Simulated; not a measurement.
# AcN (CsCl-type structure)

Method: PBEsol, scalar-relativistic; no spin polarisation; PAW, 600 eV, 10×10×10 k-mesh, Gaussian smearing of 0.05 eV; PAW files: the program's generated set soft_2.

```xyz
2
Lattice="3.2512 0.0000 0.0000 0.0000 3.2512 0.0000 0.0000 0.0000 3.2512" Properties=species:S:1:pos:R:3 pbc="T T T"
Ac    0.0000    0.0000    0.0000
N     1.6256    1.6256    1.6256
```

The start was a prototype's sites filled with these elements, not a measured cell.

The run above is the reference. The same cell was run again with other input settings; several of them aren't fit for production, so the rows show the settings' effect and aren't properties of the material.

```tsv
keys changed	outcome	ΔE (meV/atom)	P (GPa)	gap on the mesh (eV)	cell moment (μB)	largest force component (eV/Å)	SCF iterations	rough core-seconds	new warnings
none (reference)	converged	0.0	0.0	metal	–	0.000	–	–	–
basis.ecutrho_ratio: 5 → 4	converged	-0.2	0.0	metal	–	0.000	6	3	cutoff below recommended
scf.occupations.method: "gaussian" → "methfessel_paxton"; scf.occupations.width: 0.05 → 0.01	converged	0.0	0.0	metal	–	0.000	7	4	–
basis.ecutrho_ratio: 5 → 9	converged	0.0	0.0	metal	–	0.000	6	3	–
```

ΔE is the energy with the smearing extrapolated to zero. It is left out where the change alters the Hamiltonian or the spin treatment. The varied runs start from atomic densities (corrected by the program's trained start where that serves), with the default search for lower states unless a row changes it.

Task: What happens with these changes: kpoints.mp_grid.grid: [10, 10, 10] → [3, 3, 3]; scf.n_extra_bands: 4?

Result: outcome converged, ΔE (meV/atom) -15.5, P (GPa) -1.8, gap on the mesh (eV) 0 (bands touch), largest force component (eV/Å) 0.000, SCF iterations 7, rough core-seconds 0.8.

Task: What happens with these changes: kpoints.mp_grid.grid: [10, 10, 10] → [8, 8, 8]; crystal.symmetry: {"detect": false}; scf.convergence.dr2_threshold: 1e-06?

Result: outcome converged, ΔE (meV/atom) 0.4, P (GPa) 0.0, gap on the mesh (eV) metal, largest force component (eV/Å) 0.000, SCF iterations 7, rough core-seconds 40, new warnings force scf threshold loose; stress scf threshold loose.

Of the reference: For elements this heavy, spin–orbit coupling would shift levels and gaps; it isn't included here. A displaced or strained copy of the relaxed cell lay 10.4 meV/atom lower, so the structure isn't a true minimum at this level.

Hardware used for the timed runs behind this: 4 threads of Arm Neoverse V2. The hosts were shared, and the program was a development build.
